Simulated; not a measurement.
Al3InSb4 as one 8-atom ordering (R3m) on the zincblende lattice at its r2SCAN geometry, run at 3 levels of theory. Values at 0 K without nuclear motion; spin polarisation is off, and the phase may be a hypothetical one.

The r2SCAN input:
```yaml
crystal:
  lattice:
    - [2.2170209353, 1.2799976338, 14.4828300871]
    - [-2.2170209353, 1.2799976338, 14.4828300871]
    - [0.0, -2.5599952676, 14.4828300871]
  atoms:
    - { symbol: Al, position: [0.9979892289, -0.0020107711, -0.0020107711] }
    - { symbol: Al, position: [0.2499592477, 0.2499592477, 0.2499592477] }
    - { symbol: Al, position: [0.5017855159, 0.5017855159, 0.5017855159] }
    - { symbol: In, position: [0.7504565003, 0.7504565003, 0.7504565003] }
    - { symbol: Sb, position: [0.3115848424, 0.3115848424, 0.3115848424] }
    - { symbol: Sb, position: [0.5634519718, 0.5634519718, 0.5634519718] }
    - { symbol: Sb, position: [0.8155397826, 0.8155397826, 0.8155397826] }
    - { symbol: Sb, position: [0.0592329103, 0.0592329103, 0.0592329103] }
kpoints:
  mp_grid: { grid: [6, 6, 6] }
  band_path:
    path:
      - [0.0, 0.0, 0.0]
      - [-0.5, -0.5, -0.5]
      - [-0.5, -0.1718740579, -0.8281259421]
      - [-0.1718740579, 0.1718740579, -0.5]
      - [0.0, 0.0, -0.5]
      - [0.0, 0.3359370289, -0.3359370289]
      - [-0.3359370289, 0.0, -0.6640629711]
      - [-0.5, 0.0, -0.5]
    npoints: 1
hamiltonian:
  xc: r2scan
scf:
  occupations: { method: fixed }
  n_extra_bands: 6
output:
  forces: true
  stress: true
  eigenvalues: true
```

Main results, then, where recorded, the levels near the gap in eV from the Fermi energy (columns number the bands from 0), one row a point of the path (Γ, T, H₂, H₀, L, S₀, S₂, F):
```
Crystal: 8 atoms, lattice volume = 246.595 Å³
Symmetry: 6 space group operations
Space group: R3m (ITA 160)
```
```
Basis set: ecut = 500 eV, 6125 PW (Γ), FFT grids on a1−a3, a2−a3, a3
k-points: 32 of 216 (time reversal used)
SCF 1 converged in 8 iterations: F = -33231.538066 eV  dr2 = 1.63e-8
Free energy (F): -33231.538066 eV
Fermi energy:    6.342220 eV
--- Forces (eV/Å), atoms counted from 1 ---
  atom   1  Al      0.00000      0.00000    -0.00202
  atom   2  Al      0.00000      0.00000    -0.00099
  atom   3  Al      0.00000      0.00000    -0.00125
  atom   4  In      0.00000      0.00000      0.00254
  atom   5  Sb      0.00000      0.00000      0.00215
  atom   6  Sb      0.00000      0.00000      0.00002
  atom   7  Sb      0.00000      0.00000      0.00127
  atom   8  Sb      0.00000      0.00000    -0.00173
--- Stress (GPa, compression-positive) ---
       -0.008729       0.000000       0.000000
        0.000000      -0.008729       0.000000
        0.000000       0.000000       0.009986
  P = ⅓ Tr σ = -0.0025 GPa (-0.025 kbar)
```
```tsv
band_37	band_38	band_39	band_40	band_41	band_42	band_43
-0.673	-0.225	0.000	0.000	1.199	1.271	1.542
-0.561	-0.561	-0.057	-0.057	1.218	1.442	1.828
-2.160	-2.152	-1.935	-1.882	2.010	2.216	2.890
-2.160	-2.152	-1.935	-1.882	2.010	2.216	2.890
-2.026	-1.971	-1.503	-1.216	1.360	1.644	2.035
-2.226	-2.080	-1.988	-1.833	1.949	2.383	2.575
-2.226	-2.080	-1.988	-1.833	1.949	2.383	2.575
-2.028	-1.783	-1.152	-1.067	1.162	1.332	1.499
```

r2SCAN gives an indirect gap of 1.16 eV, from Γ to F; the least direct gap is 1.20 eV at Γ. The lowest empty level at Γ lies only 37 meV higher, so the place of the conduction bottom isn't settled.

Question: Another run on the same cell gave
```
Basis set: ecut = 420 eV, 4867 PW (Γ), FFT grids on a1−a2, a2, −a2+a3
k-points: 13 of 64 (time reversal used)
SCF 1 stopped early in 6 iterations: F = -33149.205867 eV  dr2 = 6.77e-6
SCF 2 stopped early in 8 iterations: F = -33172.038376 eV  dr2 = 4.17e-6
hybrid outer 1: dexx = +2.238e-2 eV, tail = 9.81e-5 eV
SCF 3 converged in 5 iterations: F = -33172.038035 eV  dr2 = 2.24e-9
hybrid outer 2: dexx = +1.408e-6 eV, tail = 1.99e-8 eV, Δε = 1.30e-3 eV, ΔF = 9.67e-3 eV/Å
Free energy (F): -33172.038035 eV
Fermi energy:    6.155862 eV
--- Forces (eV/Å), atoms counted from 1 ---
  atom   1  Al      0.00000      0.00000    -0.00560
  atom   2  Al      0.00000      0.00000    -0.00077
  atom   3  Al      0.00000      0.00000      0.00851
  atom   4  In      0.00000      0.00000    -0.01464
  atom   5  Sb      0.00000      0.00000      0.00357
  atom   6  Sb      0.00000      0.00000      0.00001
  atom   7  Sb      0.00000      0.00000      0.00639
  atom   8  Sb      0.00000      0.00000      0.00242
--- Stress (GPa, compression-positive) ---
        0.076382       0.000000       0.000000
        0.000000       0.076382       0.000000
        0.000000       0.000000      -0.474140
  P = ⅓ Tr σ = -0.1071 GPa (-1.071 kbar)
```
```tsv
band_37	band_38	band_39	band_40	band_41	band_42	band_43
-0.698	-0.208	0.000	0.000	1.455	1.508	1.818
-0.581	-0.581	-0.056	-0.056	1.477	1.716	2.119
-2.233	-2.226	-2.001	-1.943	2.334	2.512	3.228
-2.233	-2.226	-2.001	-1.943	2.334	2.512	3.228
-2.089	-2.033	-1.559	-1.268	1.650	1.932	2.343
-2.303	-2.151	-2.054	-1.893	2.263	2.702	2.882
-2.303	-2.151	-2.054	-1.893	2.263	2.702	2.882
-2.111	-1.857	-1.178	-1.111	1.437	1.615	1.771
```
Which level of theory gave it?

Answer: It is HSE06, judged by the exchange loop and the size of the gap (a near hybrid could fit too), on 4×4×4; the blocks that differ from the first input, but for the band path:
```yaml
kpoints:
  mp_grid: { grid: [4, 4, 4] }
hamiltonian:
  xc: hse06
```
With HSE06 the valence top lies at Γ and the conduction bottom at F, 1.44 eV higher; the smallest vertical gap, at Γ, is 1.45 eV. Least and direct gap differ so little that the kind isn't settled. The lowest empty level at Γ lies only 18 meV higher, so the place of the conduction bottom isn't settled. The mean stress, -0.1 GPa, is small, and the program warns that its thresholds are loose for a hybrid's stress.

Question: In the first input these blocks are replaced (the band path and keys that only write files left aside):
```yaml
kpoints:
  mp_grid: { grid: [4, 4, 4] }
hamiltonian:
  xc: pbe0
```
What comes out?

Answer:
```
Basis set: ecut = 420 eV, 4867 PW (Γ), FFT grids on a1−a3, a2−a3, a3
k-points: 13 of 64 (time reversal used)
SCF 1 stopped early in 6 iterations: F = -33149.206789 eV  dr2 = 6.81e-6
SCF 2 stopped early in 8 iterations: F = -33168.617318 eV  dr2 = 1.05e-5
hybrid outer 1: dexx = +3.839e-2 eV, tail = 1.32e-4 eV
SCF 3 converged in 7 iterations: F = -33168.617012 eV  dr2 = 4.79e-10
hybrid outer 2: dexx = +1.829e-6 eV, tail = 2.51e-8 eV, Δε = 2.96e-3 eV, ΔF = 7.29e-3 eV/Å
Free energy (F): -33168.617012 eV
Fermi energy:    5.829562 eV
--- Forces (eV/Å), atoms counted from 1 ---
  atom   1  Al      0.00000      0.00000    -0.00526
  atom   2  Al      0.00000      0.00000      0.00064
  atom   3  Al      0.00000      0.00000      0.01026
  atom   4  In      0.00000      0.00000    -0.01665
  atom   5  Sb      0.00000      0.00000      0.00198
  atom   6  Sb      0.00000      0.00000    -0.00141
  atom   7  Sb      0.00000      0.00000    -0.00372
  atom   8  Sb      0.00000      0.00000      0.01399
--- Stress (GPa, compression-positive) ---
       -0.057727       0.000000       0.000000
        0.000000      -0.057727       0.000000
        0.000000       0.000000      -0.586892
  P = ⅓ Tr σ = -0.2341 GPa (-2.341 kbar)
```
```tsv
band_37	band_38	band_39	band_40	band_41	band_42	band_43
-0.712	-0.172	0.000	0.000	2.099	2.126	2.469
-0.589	-0.589	-0.058	-0.058	2.124	2.364	2.769
-2.273	-2.268	-2.038	-1.974	2.979	3.156	3.895
-2.273	-2.268	-2.038	-1.974	2.979	3.156	3.895
-2.122	-2.063	-1.589	-1.296	2.296	2.580	2.995
-2.345	-2.190	-2.092	-1.924	2.905	3.355	3.537
-2.345	-2.190	-2.092	-1.924	2.905	3.355	3.537
-2.153	-1.898	-1.180	-1.133	2.063	2.256	2.412
```
The PBE0 gap is indirect, 2.06 eV (Γ to F), below the direct gap of 2.10 eV at Γ. The lowest empty level at Γ lies only 36 meV higher, so the place of the conduction bottom isn't settled. The mean pressure at these positions is -0.2 GPa, compression counted positive. (The program warns that its thresholds are loose for a hybrid's stress.)

Small level splittings and stresses of the hybrids carry the error of their coarser meshes.

Totals of different functionals can't be compared.

No spin-orbit coupling is included; it can move band edges with weight on the heavy atoms by tenths of an eV.

Wall-clock times with 8 atoms in the input: PBE band structure, 7.8 s; r2SCAN single point, 9.7 s; PBE relaxation, 23 s; r2SCAN relaxation, 45 s; PBE0 single point, 2.9 min; HSE06 single point, 3.1 min. They ran on 4 threads of Intel Xeon 6975P-C (Granite Rapids). Launch command: `dft run input.yaml --threads 4 --pin off --max-ram 6451MiB --backend cpu --events-out ev --progress --plain --runs-dir out`. The times give a sense of scale, and aren't a controlled comparison. The hosts were shared, and the program was a development build.
